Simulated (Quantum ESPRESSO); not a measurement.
CuO under changes of volume

One of the cells (12.473 Å³/atom); the others are scaled copies at fixed shape and fractional positions:

```xyz
4
Lattice="3.4221 0.0000 0.0000 0.0000 3.4221 0.0000 0.0000 0.0000 4.2605" Properties=species:S:1:pos:R:3 pbc="T T T"
Cu    0.0000    1.7110    0.0000
Cu    1.7110    0.0000    2.1302
O     0.0000    0.0000    1.0651
O     0.0000    0.0000    3.1953
```

Measurements of this composition are mostly on another form, of space group No. 15.

- Program: Quantum ESPRESSO 7.5
- Functional: r2SCAN
- Potentials or basis: SG15 PBE 1.2
- Cutoff: 1197 eV
- Density cutoff: 4789 eV
- k mesh: 4 × 4 × 3
- Occupations: fermi-dirac, width 0.05 eV
- Spin: no spin polarisation

```tsv
volume (Å³/atom)	energy over the lowest point (meV/atom)	pressure (GPa)
11.725	0.00	0.6
11.974	1.34	-2.3
12.224	6.97	-4.9
12.473	16.40	-7.2
12.722	29.23	-9.3
12.972	45.07	-11.1
13.221	?	?
```

What does the run at 13.221 Å³/atom give?

Energy over the lowest point 63.57 meV/atom; pressure -12.7 GPa.

Worked out: A Birch-Murnaghan fit of order 3 (a polynomial in V^(-2/3)) to the other rows has its minimum at 11.78 Å³/atom with B0 = V·E''(V) = 143 GPa and B' = 4.7 at fixed shape and positions, which overstates the stiffness. It gives 63.52 meV/atom at 13.221 Å³/atom, against the run's 63.57, and -dE/dV = -12.7 GPa, against -12.7.

Energies are extrapolated to zero smearing.

Caveats: all runs use coarse meshes; the potentials were made for another functional, which shifts forces and pressure; the run has no spin polarisation.

Cost: 7 timed runs behind this (r2SCAN single point; inputs of 4 atoms) took 4.8 to 5.1 min of wall time each (median 5 min), on one thread of Arm Neoverse V1. Launch command: `OMP_NUM_THREADS=1 pw.x -in pw.in > pw.out`. The hosts were shared, so the times are rough.
